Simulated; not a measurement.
**NiTe2: a single-point run**

Wanted: a converged single-point run for NiTe2, and a check of what comes out. The structure is shown as the input types it. The cell is built on a prototype (CdCl2 type) and needn't be the phase found in nature.

Computed with an electronic-structure code (density functional or hybrid calculation with the settings of its input, plane waves (as first typed), unless a step's input says otherwise).

3 further runs of the same task are left out: 1 for a known fault of the program, 2 that didn't finish.

### 1 The starting structure

Symmetry: R-3m, No. 166, trigonal system. The conventional cell has a = 3.762 Å, b = 3.762 Å, c = 17.390 Å, α = 90.00°, β = 90.00°, γ = 120.00°. Ni (site symmetry -3m) is surrounded by 6 Te at 2.56 Å. Around Te (site symmetry 3m) lie 3 Ni at 2.56 Å.

Coordinates:

```cif
data_structure
_symmetry_space_group_name_H-M 'P 1'
_symmetry_Int_Tables_number 1
_cell_length_a 6.1902
_cell_length_b 6.1902
_cell_length_c 6.1902
_cell_angle_alpha 35.384
_cell_angle_beta 35.384
_cell_angle_gamma 35.384
_cell_volume 71.06
loop_
_atom_site_label
_atom_site_type_symbol
_atom_site_fract_x
_atom_site_fract_y
_atom_site_fract_z
_atom_site_occupancy
Ni1 Ni 0.00000 0.00000 0.00000 1
Te1 Te 0.25564 0.25564 0.25564 1
Te2 Te 0.74436 0.74436 0.74436 1
```

### 2 The run

Contents of input.yaml:

```yaml
crystal:
  lattice:
    - [1.8812090434, 1.0861165476, 5.7965095931]
    - [-1.8812090434, 1.0861165476, 5.7965095931]
    - [0.0, -2.1722330952, 5.7965095931]
  atoms:
    - { symbol: Ni, position: [0.0, 0.0, 0.0] }
    - { symbol: Te, position: [0.2556360969, 0.2556360969, 0.2556360969] }
    - { symbol: Te, position: [0.7443639031, 0.7443639031, 0.7443639031] }
kpoints:
  mp_grid: { grid: [6, 6, 6] }
hamiltonian:
  xc: pbe
scf:
  occupations: { method: methfessel_paxton, width: 1.5 }
  n_extra_bands: 4
output:
  forces: true
  stress: true
  eigenvalues: true
```

Started as:

```console
$ dft run input.yaml --threads 4 --pin off --max-ram 3686MiB --backend cpu --events-out ev --progress --plain --runs-dir out
```

**Question.** How will this run end, and is anything wrong with its input?

The program finished normally. That alone doesn't make the input a sound one.

The suspect setting: scf.occupations.method is methfessel_paxton; scf.occupations.width is 1.5. The width is far wider than usual, so occupations near the Fermi level are blurred and the entropy term grows.

Run again and compare: set scf.occupations.method to fermi_dirac and scf.occupations.width to 0.02.

Time and hardware: of two timed runs behind this (inputs of 3 atoms), the shorter took 5.2 s of wall time and the longer 6.4 s, on 4 threads (processor not recorded). Among them: PBE single point, 5.2 s. The program was a development build.
